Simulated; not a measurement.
The cell is an ordered 4-atom cell of Cd2TeSe on the wurtzite lattice (P3m1); cell and atoms were relaxed with r2SCAN. It is trigonal, P3m1 (No. 156); a = 4.489 Å, c = 7.341 Å in the conventional setting, 32.03 Å³ an atom. Around Se lie 4 Cd at 2.66–2.71 Å; around Te lie 4 Cd at 2.80–2.84 Å; around Cd lie 1 Se at 2.66 Å and 3 Te at 2.80 Å; around Cd lie 3 Se at 2.71 Å and 1 Te at 2.84 Å.

```
Se Te Cd
1.0
     4.48897    0.00000    0.00000
    -2.24448    3.88756    0.00000
     0.00000    0.00000    7.34109
Se Te Cd
1 1 2
Cartesian
  2.2445 1.2959 0.0219
  0.0000 2.5917 3.6465
  2.2445 1.2959 4.7055
  0.0000 2.5917 0.8024
```

4 runs of the program on this cell differ in the functional (and in the settings that go with it). Levels are in eV from each run's valence top; v1 is the last filled band, c1 the first empty one.

Run A, mean stress 0.0 GPa (compression positive):

| point | v4 | v3 | v2 | v1 | c1 | c2 |
| --- | --- | --- | --- | --- | --- | --- |
| Γ | -1.18 | -0.34 | 0.00 | 0.00 | 0.66 | 2.41 |
| M | -2.82 | -2.13 | -1.55 | -0.83 | 2.83 | 3.18 |
| K | -3.20 | -2.20 | -1.94 | -1.85 | 3.83 | 4.27 |
| A | -1.06 | -1.06 | -0.15 | -0.15 | 1.90 | 2.94 |

Run B, mean stress +1.2 GPa (compression positive):

| point | v4 | v3 | v2 | v1 | c1 | c2 |
| --- | --- | --- | --- | --- | --- | --- |
| Γ | -1.14 | -0.33 | 0.00 | 0.00 | 0.21 | 1.95 |
| M | -2.76 | -2.07 | -1.52 | -0.81 | 2.47 | 2.79 |
| K | -3.12 | -2.15 | -1.91 | -1.81 | 3.60 | 3.84 |
| A | -1.02 | -1.02 | -0.15 | -0.15 | 1.49 | 2.47 |

Run C, mean stress 0.0 GPa (compression positive):

| point | v4 | v3 | v2 | v1 | c1 | c2 |
| --- | --- | --- | --- | --- | --- | --- |
| Γ | -1.29 | -0.38 | 0.00 | 0.00 | 1.64 | 3.46 |
| M | -3.06 | -2.31 | -1.67 | -0.91 | 3.96 | 4.29 |
| K | -3.46 | -2.41 | -2.09 | -2.02 | 4.94 | 5.57 |
| A | -1.17 | -1.17 | -0.17 | -0.17 | 2.97 | 3.99 |

Run D, mean stress +0.1 GPa (compression positive):

| point | v4 | v3 | v2 | v1 | c1 | c2 |
| --- | --- | --- | --- | --- | --- | --- |
| Γ | -1.26 | -0.37 | 0.00 | 0.00 | 1.04 | 2.82 |
| M | -2.99 | -2.26 | -1.63 | -0.89 | 3.30 | 3.63 |
| K | -3.38 | -2.36 | -2.03 | -1.97 | 4.29 | 4.86 |
| A | -1.14 | -1.14 | -0.16 | -0.16 | 2.33 | 3.34 |

Q: Match the runs to PBE, r2SCAN, HSE06, PBE0.

A: A is r2SCAN, B is PBE, C is PBE0, D is HSE06. In order of the gap: PBE 0.21, r2SCAN 0.66, HSE06 1.04, PBE0 1.64 eV.

Note: simulated data, non-magnetic, for a generated structure that need not be the stable one.

Spin-orbit coupling is left out, which matters wherever the heavy atoms make up the band edges.

The stress of a hybrid is loosely converged in these runs.

The meshes of the hybrids are coarse, so their gaps aren't converged to the digits shown.

Wall time of the runs with 4 atoms in the input: r2SCAN single point, 16 s; PBE band structure, 20 s; PBE relaxation, 35 s; r2SCAN relaxation, 46 s; HSE06 single point, 2.9 min; PBE0 single point, 3.4 min. They ran on 2 threads of Arm Neoverse V1. Launch command: `dft run input.yaml --threads 2 --pin off --max-ram 2211MiB --backend cpu --events-out ev --progress --plain --runs-dir out`. The times give a sense of scale, and aren't a controlled comparison. The hosts were shared with other jobs. The program was a development build.
